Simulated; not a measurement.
Formation energy of LiPb

```
CELL_PARAMETERS angstrom
3.57635 0.00000 0.00000
0.00000 3.57635 0.00000
0.00000 0.00000 3.57635
ATOMIC_POSITIONS crystal
Li 0.50000 0.50000 0.50000
Pb 0.00000 0.00000 0.00000
```

The cell comes from a relaxation on PAW files under the same functional, begun from a database entry that needn't be the ground state.

All numbers are PBE results (scalar-relativistic) from the program, with a Γ-centred 12×12×12 k mesh, Fermi–Dirac smearing of 0.05 eV, no spin polarisation. Methods: LAPW: all electrons, basis error target 0.5 meV/atom; PAW: frozen-core files, cutoff 420 eV.

The elements are taken as Li bcc, Pb fcc, each relaxed on PAW files under the same functional and computed by the same method as the compound; zero-point and thermal terms are left out.

Spin–orbit coupling is left out, which matters for the heavy atoms.

Question: What is the formation energy by LAPW, and how far do the other methods lie from it?

Answer: -0.273 eV/atom; PAW +0.1 meV/atom. The compound is bound against these elements; other compounds of the system weren't compared.

Question: Give the LAPW value for one formula unit in kJ/mol.

Answer: -0.273 eV/atom × 2 atoms × 96.485 kJ/(mol·eV) = -52.7 kJ/mol, at zero temperature and without zero-point motion.

Run times: of two timed runs behind this (inputs of 2 atoms), the shorter took 4.1 s of wall time and the longer 15 s, on one thread of Arm Neoverse V2. Launch command: `dft run input.yaml --threads 1 --pin off --max-ram 2048MiB --backend cpu --events-out ev --progress --plain --runs-dir out`. The hosts were shared, so the times are rough. The program was a development build.
